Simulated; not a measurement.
## ZnPt: from a trial structure to a relaxed crystal

These are results of DFT PBE, scalar-relativistic, plane waves, PAW, not measurements. Cutoff 420 eV, Γ-centred k mesh, Gaussian smearing, no spin polarisation in the final step.

ZnPt was placed on the sites of a reported LiPd cell (P-6m2, No. 187), with Zn in place of Li, Pt in place of Pd, at a guessed volume.

```
CELL_PARAMETERS angstrom
2.83019 0.00000 0.00000
-1.41509 2.45102 0.00000
0.00000 0.00000 4.24375
ATOMIC_POSITIONS crystal
Zn 0.66667 0.33333 0.00000
Pt 0.00000 0.00000 0.50000
```

Cell and atoms relax at zero pressure; the relaxation can't lower the symmetry of the start.

The zero of energy is the elements' standard structures at the same level; no fitted shifts are applied.

(1) What does it relax into?

(2) What are its volume, energy, density and gap?

Results:

(1) It keeps P-6m2 (No. 187). Conventional cell: a = 2.884 Å, c = 4.155 Å. Zn is coordinated by 6 Pt at 2.66 Å and 6 Zn at 2.88 Å; Pt has 6 Zn at 2.66 Å and 6 Pt at 2.88 Å.

```xyz
2
Lattice="2.8845 0.0000 0.0000 -1.4422 2.4980 0.0000 0.0000 0.0000 4.1553" Properties=species:S:1:pos:R:3 pbc="T T T"
Zn    1.4422    0.8327    0.0000
Pt    0.0000    0.0000    2.0777
```

(2) The volume per atom is 14.97 Å³, the density is 14.45 g/cm³ and the energy over the elements is -0.42 eV/atom. The gap on the 24×24×14 mesh is 0 eV (a metal).

The final run used a 24×24×14 mesh on its 2-atom cell and 0.10 eV smearing. For metals, differences of a few meV/atom aren't resolved. Spin–orbit coupling is left out. Symmetry constrained the relaxation, so the result can be a saddle point.

Cost: 2 runs of about 3.5 core-minutes in all, on Intel Xeon Platinum 8259CL (Skylake/Cascade Lake) (shared hosts).